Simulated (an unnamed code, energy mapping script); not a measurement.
**Spin model of VAs in the zinc-blende structure from collinear orders**

How strongly do the moments of VAs in the zinc-blende structure couple under PBE+U (3.2 eV)? The plan is to run several orders and fit a Heisenberg model.

Calculated with the unnamed code; PBE with U = 3.2 eV on V d, ortho-atomic projectors; plane waves, U on orthogonalised atomic orbitals unless named otherwise, collinear spin, no spin–orbit coupling.

## (1) Set-up

It takes space group F-43m (No. 216, cubic). The conventional cell has a = 5.851 Å, b = 5.851 Å, c = 5.851 Å, α = 90.00°, β = 90.00°, γ = 90.00°. Nearest to V lie 4 As at 2.53 Å. Nearest to As lie 4 V at 2.53 Å. zincblende prototype, lattice guessed from radii. Farther neighbours are not listed.

This cell was built for the study (zincblende prototype, lattice guessed from radii), not taken from an experiment; the compound need not form in this structure.

The cell was relaxed beforehand in the unnamed code under PBE with U = 3.2 eV on V d, ortho-atomic projectors, from parallel moments.

The U corrects the self-interaction that lets semilocal functionals spread d and f electrons too far. Its value here is typed, not computed.

## (2) Which atoms carry moments

One run in the crystal's own cell, under PBE with U = 2.88 eV on V d, ortho-atomic projectors, shows which elements keep a moment. Transition or f elements with 0.3 μB or more enter the spin model; moments induced on other atoms do not.

Contents of input.yaml:

```yaml
crystal:
  lattice:
    - [0.0, 2.925715122, 2.925715122]
    - [2.925715122, 0.0, 2.925715122]
    - [2.925715122, 2.925715122, 0.0]
  atoms:
    - { symbol: V, position: [0.0, 0.0, 0.0], spin: 1.5 }
    - { symbol: As, position: [0.25, 0.25, 0.25] }
magnetization:
  spin_polarized: true
kpoints:
  mp_grid: { grid: [11, 11, 11] }
hamiltonian:
  xc: pbe
  hubbard:
    sites: [{ species: V, l: d, u_eff: 2.88 }]
    projectors: ortho-atomic
scf:
  occupations: { method: fermi_dirac, width: 0.1 }
output:
  eigenvalues: true
```

Command:

```console
$ dft run input.yaml --threads 4 --pin off --max-ram 8192MiB --backend cpu --events-out ev --progress --plain --runs-dir out
```

Numbers of over 12 decimals in the logs are rounded to 6 here.

The program printed:

```text
Engine: dft, aarch64-unknown-linux-gnu
Pseudopotentials: kind: paw
Pseudopotential: V, paw, valence charge 13, recommended cutoff 420 eV (normal), V.paw
Pseudopotential: As, paw, valence charge 15, recommended cutoff 420 eV (normal), As.paw
Functional definition: PBE
  parameter kappa = 0.804
  parameter beta = 0.066725
  exchange = pbe_x(kappa = kappa, mu = beta*pi^2/3)
  correlation = pbe_c(beta = beta)
Crystal: 2 atoms, lattice volume = 50.087 Å³
Basis set: ecut = 420 eV, 941 PW (Γ)
Bands: 19, of which v1, the nominal top of the filled ones, is band 14 counted from 1 (13 counted from 0)
Symmetry: 24 space group operations
Space group: F-43m (ITA 216), of the structure as read, at distance tolerance 3.7e-5 Å
Magnetic group: BNS 216.74 (UNI 1576), of the structure as read, at distance tolerance 3.7e-5 Å
k-points: 56 of 1331 (time reversal used)
Non-local potential: V, projectors of the file, l = 0: 3, l = 1: 2, l = 2: 3, l = 3: 1
Non-local potential: As, projectors of the file, l = 0: 2, l = 1: 2, l = 2: 3, l = 3: 1
PAW form: soft (Blöchl's): semilocal exchange-correlation on the pseudo side does not see the compensation charge
PAW one-centre angular grid: V, 590 points (default); XC on 64 Gauss nodes
PAW one-centre angular grid: As, 590 points (default); XC on 64 Gauss nodes
Initial density: superposition of atomic densities (chi_scale 0.1, normalization cell)
Starting moments: Σ|m| = 1.5 μB on 1 of 2 sites
Initial wavefunctions: pseudopotential atomic-orbital guess
Functional: x = pbe(κ = 0.804, μ = 0.219515), c = pbe(β = 0.066725)
SCF iter   1: F=—  HF=-7765.378244 eV  |F-HF|=—  |Δ(HF+E_count)|=         —  Δρ=3.57e-2 (↑1.99e-2 ↓3.57e-2)  dr2=1.08e0  dr2_m=2.07e-1  M=2.000 μB ∫|m|=2.324 μB  β_m=1.00  ethr=3.10e-3  ⟨swp⟩=4.1  Hψ=8366  notcnv=0
preconditioner: auto → Kerker (q_TF=auto, 2.476 Å⁻¹)  [metal: Δε(μ)=0.010 eV  Ē_g=6.346 eV  σ=0.100 eV  W_gap=0.02  n_scr=14 (ndim 8)  ℏωp=16.6 eV  f_vac=0.000  D(μ)=2.53/eV (n_scr^D=14)]
spin=Collinear: Kerker preconditioning applied to the charge; magnetization (m = ρ↑ − ρ↓) channel mixes plain (no charge-response kernel on spin).
SCF iter   2: F=—  HF=-7765.576008 eV  |F-HF|=—  |Δ(HF+E_count)|=   1.98e-1  Δρ=1.87e-2 (↑1.87e-2 ↓1.53e-2)  dr2=4.28e-1  dr2_m=5.31e-2  M=2.000 μB ∫|m|=2.672 μB  β_m=1.00  ethr=3.10e-3  ⟨swp⟩=2.0  Hψ=3501  notcnv=0
SCF iter   3: F=—  HF=-7765.731632 eV  |F-HF|=—  |Δ(HF+E_count)|=   1.56e-1  Δρ=1.46e-2 (↑1.46e-2 ↓1.02e-2)  dr2=3.21e-1  dr2_m=1.18e-2  M=2.000 μB ∫|m|=2.811 μB  β_m=1.00  ethr=1.53e-3  ⟨swp⟩=2.0  Hψ=2602  notcnv=0
[...]
SCF iter  15: F=—  HF=-7766.100213 eV  |F-HF|=—  |Δ(HF+E_count)|=   4.66e-7  Δρ=2.94e-5 (↑2.94e-5 ↓2.21e-5)  dr2=1.82e-6  dr2_m=2.17e-8  M=2.005 μB ∫|m|=2.681 μB  β_m=0.90  ethr=1.09e-8  ⟨swp⟩=2.0  Hψ=3234  notcnv=0  defer=7
SCF iter  16: F=—  HF=-7766.100214 eV  |F-HF|=—  |Δ(HF+E_count)|=   9.30e-7  Δρ=1.92e-5 (↑1.92e-5 ↓7.17e-6)  dr2=4.07e-7  dr2_m=2.85e-8  M=2.005 μB ∫|m|=2.681 μB  β_m=0.95  ethr=6.50e-9  ⟨swp⟩=2.0  Hψ=2582  notcnv=0  defer=7
iter 17 met the thresholds in force, and the SCF goes on: an eigenvalue changes by 1.25 meV, over its tolerance of 0.50 meV (output.eigenvalues, Limitations)
SCF iter  17: F=-7766.100214 eV  HF=-7766.100214 eV  |F-HF|=2.19e-8  |Δ(HF+E_count)|=   1.98e-7  Δρ=8.95e-6 (↑8.95e-6 ↓2.97e-6)  dr2=7.46e-8  dr2_m=5.82e-9  M=2.005 μB ∫|m|=2.681 μB  β_m=0.97  ethr=3.57e-10  ⟨swp⟩=1.3  Hψ=5089  notcnv=0
SCF iter  18: F=-7766.100214 eV  HF=-7766.100214 eV  |F-HF|=1.53e-10  |Δ(HF+E_count)|=   2.23e-8  Δρ=6.52e-7 (↑4.06e-7 ↓6.52e-7)  dr2=7.50e-10  dr2_m=4.13e-11  M=2.005 μB ∫|m|=2.681 μB  ethr=2.66e-10  ⟨swp⟩=1.0  Hψ=5236  notcnv=0
SCF 1 converged in 18 iterations: F = -7766.100214 eV  dr2 = 7.50e-10
[...]
SCF converged after 18 iterations
an eigenvalue changed by more than its tolerance at an iteration that met the thresholds in force, so the SCF went on 1 time: the last check found none over its tolerance
Magnetization: 2.0050 μB (15.0025 up, 12.9975 down)
Absolute magnetization: 2.6734 μB (∫|ρ↑−ρ↓|, with the PAW one-centre terms)
Spin contamination: 0.1493 ħ² per cell (⟨S²⟩ above its minimum at these occupations)
Per-site moments (μB) at R_I (Å): [(2.066794, 1.045169), (-0.211408, 1.045169)]
Free energy (F): -7766.100214 eV
Harris-Foulkes:  -7766.100214 eV  (|F-HF|=1.53e-10)
Internal energy: -7766.087118 eV  (E = F + TS)
E sigma→0 (E₀):  -7766.093666 eV
Entropy (-TS):   -0.013096 eV (-6.548 meV/atom)
Fermi energy:    7.135076 eV
--- Per-component energies (eV) ---
  E_band       = -521.130719
  E_kinetic    = 435.190350
  E_local      = -3419.397609  (includes V_loc(G=0)·N_el)
  E_nonlocal   = -711.953414
  E_hartree    = 1693.214262
  E_xc         = -207.168199
  E_vxc        = -241.131519  (∫ρ·V_xc dr)
  E_hubbard    = 1.804081  (on-site DFT+U / exact-exchange correction)
  E_vhub       = -1.529553  (the Hubbard potential's part of the band-sum identity)
  E_paw        = -2950.243903  (= ΣΔE_a)
  E_vpaw       = 31.262006  (= ΣTr[D̂ρ^β])
  E_aug_tail   = 0.000284  (compensation charges beyond the density's cutoff)
  E_ewald      = -2607.532971
  E_smearing   = -0.013096  (= −TS)
  E_closure    = -0.000000  (closes the sum)
  Σ components = -7766.100214   (vs F -7766.100214, Δ=0.00e0)
--- Band table (eV; the first three rows and the last of 112) ---
  k-point 0 ↑: bands = [... 10 lower, 5.5260, 5.5260, 5.6568, 5.6568, 5.6568, 10.7004, 11.7356, 11.7356, ... 1 higher]
  k-point 1 ↑: bands = [... 10 lower, 5.4429, 5.4429, 5.5112, 5.7606, 5.7606, 10.5231, 11.5844, 11.5844, ... 1 higher]
  k-point 2 ↑: bands = [... 10 lower, 5.1462, 5.3172, 5.3172, 5.9515, 5.9515, 9.8722, 11.2229, 11.2229, ... 1 higher]
  k-point 55 ↓: bands = [... 10 lower, 5.0841, 5.2750, 6.2329, 8.8934, 9.8605, 10.4414, 11.0072, 11.6361, ... 1 higher]
Occupation matrices written to <dir>
```

Wall time 4.8 s (4 threads of Arm Neoverse V2, shared host); peak memory 0.43 GiB; 18 s of CPU time.

Spin moment in the sphere by atom:

| atom | spin moment in the sphere (μB) |
| --- | --- |
| V1 | 2.07 |
| As2 | -0.21 |

The run ends ferromagnetic; V carries the moments.

## (3) A run to fix the orbital filling

A corrected shell can settle in several orbital fillings. One parallel run, with an occupation width a fifth wider than the orders use, therefore is to supply the occupation matrices. All orders start from them.

input.yaml, the sections that differ from step 2:

```yaml
hamiltonian:
  xc: pbe
  hubbard:
    sites: [{ species: V, l: d, u_eff: 3.2 }]
    projectors: ortho-atomic
scf:
  occupations: { method: fermi_dirac, width: 0.12 }
# crystal, magnetization, kpoints, output: as in step 2
```

The program printed:

```text
[...]
Crystal: 2 atoms, lattice volume = 50.087 Å³
Basis set: ecut = 420 eV, 941 PW (Γ)
Bands: 19, of which v1, the nominal top of the filled ones, is band 14 counted from 1 (13 counted from 0)
Symmetry: 24 space group operations
[...]
k-points: 56 of 1331 (time reversal used)
[...]
Starting moments: Σ|m| = 1.5 μB on 1 of 2 sites
[...]
SCF iter   1: F=—  HF=-7765.108421 eV  |F-HF|=—  |Δ(HF+E_count)|=         —  Δρ=3.67e-2 (↑1.97e-2 ↓3.67e-2)  dr2=1.15e0  dr2_m=2.12e-1  M=2.000 μB ∫|m|=2.337 μB  β_m=1.00  ethr=3.10e-3  ⟨swp⟩=4.0  Hψ=8351  notcnv=0
[...]
SCF iter  17: F=-7765.904927 eV  HF=-7765.904927 eV  |F-HF|=3.43e-8  |Δ(HF+E_count)|=   1.58e-7  Δρ=4.22e-6 (↑4.22e-6 ↓3.00e-6)  dr2=3.93e-8  dr2_m=1.03e-9  M=2.016 μB ∫|m|=2.704 μB  ethr=3.57e-10  ⟨swp⟩=1.2  Hψ=5926  notcnv=0
SCF 1 converged in 17 iterations: F = -7765.904927 eV  dr2 = 3.93e-8
[...]
SCF converged after 17 iterations
Magnetization: 2.0162 μB (15.0081 up, 12.9919 down)
Absolute magnetization: 2.6961 μB (∫|ρ↑−ρ↓|, with the PAW one-centre terms)
[...]
Per-site moments (μB) at R_I (Å): [(2.083636, 1.045169), (-0.214284, 1.045169)]
Free energy (F): -7765.904927 eV
[...]
Internal energy: -7765.882400 eV  (E = F + TS)
E sigma→0 (E₀):  -7765.893663 eV
Entropy (-TS):   -0.022528 eV (-11.264 meV/atom)
Fermi energy:    7.148319 eV
[...]
--- Band table (eV; the first three rows and the last of 112) ---
  k-point 0 ↑: bands = [... 10 lower, 5.3217, 5.3217, 5.6744, 5.6744, 5.6744, 10.7026, 11.7412, 11.7412, ... 1 higher]
  k-point 1 ↑: bands = [... 10 lower, 5.2708, 5.2708, 5.5279, 5.7464, 5.7464, 10.5259, 11.5893, 11.5893, ... 1 higher]
  k-point 2 ↑: bands = [... 10 lower, 5.1605, 5.1622, 5.1622, 5.9212, 5.9212, 9.8767, 11.2265, 11.2265, ... 1 higher]
  k-point 55 ↓: bands = [... 10 lower, 5.0957, 5.2881, 6.2404, 8.9876, 9.9608, 10.5290, 11.1272, 11.7399, ... 1 higher]
Occupation matrices written to <dir>
```

Wall time 4.2 s (4 threads); peak memory 0.43 GiB.

This step gave:

```
final state                       : ferromagnetic
electrons in the corrected shells : 3.550 e
largest moment                    : 2.084 μB
```

## (4) Run 1 (parallel; cell A, 4 atoms)

The parallel order is the zero of energy for this cell and mesh.

Contents of input.yaml:

```yaml
crystal:
  lattice:
    - [0.0, -2.925715122, -2.925715122]
    - [-2.925715122, 0.0, -2.925715122]
    - [2.925715122, 2.925715122, -5.851430244]
  atoms:
    - { symbol: V, position: [0.5, 0.5, 0.5], spin: 1.5 }
    - { symbol: V, position: [0.0, 0.0, 0.0], spin: 1.5 }
    - { symbol: As, position: [0.125, 0.125, 0.625] }
    - { symbol: As, position: [0.625, 0.625, 0.125] }
magnetization:
  spin_polarized: true
kpoints:
  mp_grid: { grid: [11, 11, 11] }
hamiltonian:
  xc: pbe
  hubbard:
    sites:
      - { species: V, l: d, u_eff: 3.2 }
      - { site: 0, l: d, u_eff: 3.2, starting_ns: [{ spin: up, occupation_matrix: v1_major }, { spin: down, occupation_matrix: v1_minor }] }
      - { site: 1, l: d, u_eff: 3.2, starting_ns: [{ spin: up, occupation_matrix: v1_major }, { spin: down, occupation_matrix: v1_minor }] }
    projectors: ortho-atomic
    occupation_matrices:
      v1_major:
        matrix:
          - [0.963, 0.0, 0.0, 0.0, 0.0]
          - [0.0, 0.365, 0.0, 0.0, 0.0]
          - [0.0, 0.0, 0.365, 0.0, 0.0]
          - [0.0, 0.0, 0.0, 0.963, 0.0]
          - [0.0, 0.0, 0.0, 0.0, 0.365]
      v1_minor:
        matrix:
          - [0.045, 0.0, 0.0, 0.0, 0.0]
          - [0.0, 0.147, 0.0, 0.0, 0.0]
          - [0.0, 0.0, 0.147, 0.0, 0.0]
          - [0.0, 0.0, 0.0, 0.045, 0.0]
          - [0.0, 0.0, 0.0, 0.0, 0.147]
scf:
  occupations: { method: fermi_dirac, width: 0.1 }
output:
  eigenvalues: true
  write_density: true
  write_potential: true
  elf: true
  volumetric_format: npy
```

The program printed:

```text
[...]
Crystal: 4 atoms, lattice volume = 100.174 Å³
Basis set: ecut = 420 eV, 1919 PW (Γ)
Bands: 36, of which v1, the nominal top of the filled ones, is band 28 counted from 1 (27 counted from 0)
Symmetry: 12 space group operations
[...]
k-points: 146 of 1331 (time reversal used)
[...]
Starting moments: Σ|m| = 3 μB on 2 of 4 sites
[...]
SCF iter   1: F=—  HF=-15531.160248 eV  |F-HF|=—  |Δ(HF+E_count)|=         —  Δρ=3.88e-2 (↑3.88e-2 ↓3.74e-2)  dr2=2.40e0  dr2_m=8.12e-1  M=4.000 μB ∫|m|=4.691 μB  β_m=1.00  ethr=3.10e-3  ⟨swp⟩=5.7  Hψ=35584  notcnv=0
[...]
spin=Collinear: Resta preconditioning applied to the charge; magnetization (m = ρ↑ − ρ↓) channel mixes plain (no charge-response kernel on spin).
SCF iter   2: F=—  HF=-15531.546305 eV  |F-HF|=—  |Δ(HF+E_count)|=   3.86e-1  Δρ=1.90e-2 (↑1.90e-2 ↓1.65e-2)  dr2=1.06e0  dr2_m=4.88e-2  M=4.005 μB ∫|m|=5.187 μB  β_m=1.00  ethr=3.10e-3  ⟨swp⟩=2.8  Hψ=19921  notcnv=0  defer=244
[...]
SCF iter  10: F=—  HF=-15531.801639 eV  |F-HF|=—  |Δ(HF+E_count)|=   2.15e-3  Δρ=8.55e-5 (↑8.55e-5 ↓3.96e-5)  dr2=1.16e-5  dr2_m=1.18e-6  M=4.015 μB ∫|m|=5.390 μB  β_m=0.30  ethr=4.36e-8  ⟨swp⟩=2.0  Hψ=18460  notcnv=0  defer=246
[...]
spin-set hold released at iteration 10 (settled: charge residual and site-moment steps within their bounds): the magnetisation degrees of freedom join the quasi-Newton model from the next iteration; the mixer history was flushed
SCF iter  11: F=—  HF=-15531.802779 eV  |F-HF|=—  |Δ(HF+E_count)|=   1.14e-3  Δρ=8.09e-5 (↑8.09e-5 ↓3.11e-5)  dr2=5.93e-6  dr2_m=1.68e-6  M=4.015 μB ∫|m|=5.390 μB  β_m=0.65  ethr=2.07e-8  ⟨swp⟩=2.0  Hψ=18458  notcnv=0  defer=246
[...]
SCF iter  16: F=-15531.803933 eV  HF=-15531.803933 eV  |F-HF|=4.24e-8  |Δ(HF+E_count)|=   1.24e-7  Δρ=6.28e-6 (↑6.28e-6 ↓1.44e-6)  dr2=4.36e-8  dr2_m=1.06e-8  M=4.015 μB ∫|m|=5.387 μB  ethr=1.79e-10  ⟨swp⟩=5.7  Hψ=27172  notcnv=0
SCF 1 converged in 16 iterations: F = -15531.803933 eV  dr2 = 4.36e-8
[...]
SCF converged after 16 iterations
Magnetization: 4.0152 μB (30.0076 up, 25.9924 down)
Absolute magnetization: 5.3720 μB (∫|ρ↑−ρ↓|, with the PAW one-centre terms)
[...]
Per-site moments (μB) at R_I (Å): [(2.077742, 1.045169), (2.077742, 1.045169), (-0.213233, 1.045169), (-0.213233, 1.045169)]
Free energy (F): -15531.803933 eV
[...]
Internal energy: -15531.781834 eV  (E = F + TS)
E sigma→0 (E₀):  -15531.792884 eV
Entropy (-TS):   -0.022099 eV (-5.525 meV/atom)
Fermi energy:    7.128206 eV
[...]
--- Specified on-site occupations, and those of the state reported ---
  electrons in the specified blocks: 7.1040 specified, 7.0943 found
  site 0 (l=d) ↑: largest change of an orbital's occupation 0.0031; electrons 3.0210 specified, 3.0138 found; spectral distance 0.0056
[...]
site 1 (l=d) ↓: largest change of an orbital's occupation 0.0007; electrons 0.5310 specified, 0.5334 found; spectral distance 0.0012
[...]
--- Band table (eV; the first three rows and the last of 292) ---
  k-point 0 ↑: bands = [... 24 lower, 5.3139, 5.6820, 5.6820, 5.6821, 6.5699, 6.5699, 8.0450, 10.1346, ... 4 higher]
  k-point 1 ↑: bands = [... 24 lower, 5.3003, 5.6440, 5.7009, 5.7009, 6.5477, 6.5477, 8.0894, 10.1677, ... 4 higher]
  k-point 2 ↑: bands = [... 24 lower, 5.2643, 5.5354, 5.7528, 5.7528, 6.4850, 6.4850, 8.2212, 10.2628, ... 4 higher]
  k-point 145 ↓: bands = [... 24 lower, 6.5326, 6.5728, 9.0569, 9.3915, 10.1607, 10.2467, 10.2749, 10.5221, ... 4 higher]
Occupation matrices written to <dir>
```

It took 43 s on 4 threads; peak memory 1.1 GiB; 2.6 min of CPU time.

Spin moment in the sphere by atom:

| atom | spin moment in the sphere (μB) |
| --- | --- |
| V1 | 2.08 |
| V2 | 2.08 |
| As3 | -0.21 |
| As4 | -0.21 |

The run ends ferromagnetic.

Spin density in the ac plane at fractional y = 0.000, with atoms of V within 0.2 Å of it.

Ten even steps from '_' (-0.1 e/Å³) to '@' (2.6 e/Å³), each cell a mean:
```
##**::__________________::++
----::..________________..::
____________________________
____________________________
____________________________
____________________________
____________________________
____________________________
____________________________
____________________________
____________________________
____________________________
____________________________
____________________________
____________________________
____________________________
____________________________
____________________________
____________________________
____________________________
____________________________
....__________________......
**==..________________..--++
@@**..__________________--##
```
Columns run along a (4.1 Å), rows up along c (7.2 Å). Atoms in or near the plane, at fractional coordinates: V at (0.00, 0.00).

ELF in the ac plane at fractional y = 0.000, with atoms of V within 0.2 Å of it. It is the smooth field of the valence electrons, not physical close to the nuclei.

Values, 24 rows by 14 columns, each cell a mean:
```
0.73 0.76 0.65 0.28 0.13 0.29 0.49 0.53 0.50 0.35 0.13 0.19 0.62 0.76
0.65 0.66 0.59 0.31 0.11 0.16 0.29 0.35 0.33 0.25 0.13 0.13 0.42 0.64
0.27 0.27 0.26 0.20 0.14 0.12 0.12 0.14 0.14 0.13 0.11 0.13 0.19 0.25
0.30 0.30 0.31 0.31 0.26 0.18 0.10 0.07 0.06 0.07 0.11 0.18 0.27 0.31
0.70 0.72 0.71 0.68 0.56 0.40 0.19 0.08 0.04 0.05 0.13 0.27 0.50 0.63
0.72 0.73 0.73 0.72 0.67 0.58 0.34 0.16 0.05 0.05 0.15 0.33 0.57 0.68
0.65 0.62 0.59 0.62 0.65 0.63 0.51 0.31 0.10 0.07 0.16 0.36 0.58 0.64
0.61 0.51 0.40 0.46 0.60 0.63 0.59 0.43 0.17 0.09 0.15 0.35 0.58 0.63
0.62 0.51 0.33 0.35 0.54 0.63 0.64 0.55 0.27 0.12 0.14 0.31 0.58 0.64
0.66 0.61 0.47 0.44 0.57 0.65 0.67 0.61 0.35 0.16 0.12 0.25 0.54 0.66
0.69 0.69 0.66 0.64 0.66 0.68 0.69 0.65 0.41 0.19 0.09 0.17 0.43 0.62
0.67 0.70 0.70 0.70 0.70 0.70 0.70 0.63 0.41 0.19 0.08 0.10 0.30 0.52
0.49 0.59 0.65 0.66 0.67 0.66 0.60 0.51 0.33 0.16 0.06 0.06 0.14 0.30
0.26 0.35 0.44 0.47 0.49 0.47 0.41 0.33 0.21 0.11 0.05 0.04 0.07 0.14
0.08 0.12 0.16 0.18 0.20 0.19 0.16 0.13 0.09 0.06 0.04 0.04 0.04 0.05
0.05 0.06 0.07 0.09 0.10 0.09 0.08 0.07 0.06 0.05 0.04 0.04 0.04 0.04
0.05 0.06 0.07 0.09 0.10 0.11 0.10 0.08 0.07 0.06 0.05 0.05 0.05 0.05
0.07 0.09 0.12 0.16 0.19 0.20 0.19 0.16 0.12 0.09 0.07 0.06 0.05 0.05
0.06 0.11 0.20 0.28 0.34 0.37 0.36 0.33 0.25 0.18 0.09 0.05 0.03 0.03
0.05 0.11 0.24 0.35 0.45 0.48 0.48 0.46 0.38 0.27 0.13 0.06 0.03 0.03
0.18 0.17 0.23 0.38 0.54 0.58 0.59 0.58 0.51 0.37 0.19 0.16 0.18 0.18
0.57 0.45 0.24 0.30 0.54 0.63 0.64 0.64 0.58 0.41 0.22 0.33 0.55 0.58
0.76 0.73 0.40 0.19 0.41 0.61 0.67 0.67 0.62 0.42 0.19 0.39 0.73 0.76
0.70 0.74 0.52 0.19 0.25 0.51 0.64 0.65 0.60 0.41 0.15 0.30 0.70 0.73
```
Columns run along a (4.1 Å), rows up along c (7.2 Å). Atoms in or near the plane, at fractional coordinates: V at (0.00, 0.00).

(Part 1 of 3 ends here.)

[Logs and program files are shortened in this print: banners, set-up blocks, solver, clock and traceback lines can be left out without a mark of their own.]

[Logs are printed without paths, hosts, clocks, repeated set-up lines and the standing remarks that a program may print on its own settings, such as how far it seeks lower states.]

[Hosts, paths, dates, database ids (printed as entryN), source tags and the programs' standing remarks are cut or masked in the printed files.]

[Where a cell is said to come from a database of computed structures, the database is the Materials Project.]
